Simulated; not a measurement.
Computed with DFT PBE, scalar-relativistic, plane waves, PAW. All cells share a 420 eV cutoff and Γ-centred k meshes spaced at most about 0.3 Å⁻¹ (about 0.25 or finer for metals, 2π included). No spin polarisation.

Each guess is relaxed in cell and atoms at zero pressure, on a coarse mesh first where it starts far from rest and then on a converged one. The steps can't lower the symmetry of the start, but it can rise. Energies are static (0 K, no zero-point motion).

Two unrelaxed guesses for ScIn4:

A.

```cif
data_structure
_symmetry_space_group_name_H-M 'Pm-3m'
_symmetry_Int_Tables_number 221
_cell_length_a 4.9261
_cell_length_b 4.9261
_cell_length_c 4.9261
_cell_angle_alpha 90.000
_cell_angle_beta 90.000
_cell_angle_gamma 90.000
_cell_volume 119.54
loop_
_atom_site_label
_atom_site_type_symbol
_atom_site_symmetry_multiplicity
_atom_site_Wyckoff_symbol
_atom_site_fract_x
_atom_site_fract_y
_atom_site_fract_z
_atom_site_occupancy
Sc1 Sc 1 b 0.50000 0.50000 0.50000 1
In1 In 3 c 0.00000 0.50000 0.50000 1
In2 In 1 a 0.00000 0.00000 0.00000 1
```

B.

```cif
data_structure
_symmetry_space_group_name_H-M 'P-43m'
_symmetry_Int_Tables_number 215
_cell_length_a 5.1179
_cell_length_b 5.1179
_cell_length_c 5.1179
_cell_angle_alpha 90.000
_cell_angle_beta 90.000
_cell_angle_gamma 90.000
_cell_volume 134.06
loop_
_atom_site_label
_atom_site_type_symbol
_atom_site_symmetry_multiplicity
_atom_site_Wyckoff_symbol
_atom_site_fract_x
_atom_site_fract_y
_atom_site_fract_z
_atom_site_occupancy
Sc1 Sc 1 b 0.50000 0.50000 0.50000 1
In1 In 4 e 0.75452 0.75452 0.75452 1
```

**Question.** Which guess leads to the lower structure, and by how much?

**Answer.** B ends lower, by 167 meV/atom. A: Pm-3m at 23.9 Å³/atom → Pm-3m at 36.0 Å³/atom; B: P-43m at 26.8 Å³/atom → P-43m at 31.9 Å³/atom. Counting all near atoms (those within 1.25 times the shortest distance at each site; a plus sign parts nearer from farther groups; a slash parts the counts of unlike sites), the end of A has Sc 6, In 2/12+8 and the end of B has Sc 4, In 4. End of A. Conventional cell: a = 5.647 Å. Sc is surrounded by 6 In at 2.82 Å; In on a site of symmetry 4/mmm has 2 Sc at 2.82 Å and 12 In at 3.99 Å; In on a site of symmetry m-3m has 12 In at 3.99 Å (long against the sum of covalent radii). End of B. Conventional cell: a = 5.426 Å. Around Sc lie 4 In at 2.82 Å; In is surrounded by 1 Sc at 2.82 Å and 3 In at 3.06 Å.

Cells without such a test can be saddle points. Shaken at random and relaxed again, the end of B falls into a cell with Sc and In ordered on fcc sites, space group P-1 (No. 2), 0.39 eV/atom lower and the lowest form computed, so it is a saddle point or a shallow minimum. Even the lowest of the cells shown lies +0.23 eV/atom against the elements. Some candidate types were left out of the draw beforehand, so a known form may be missing.
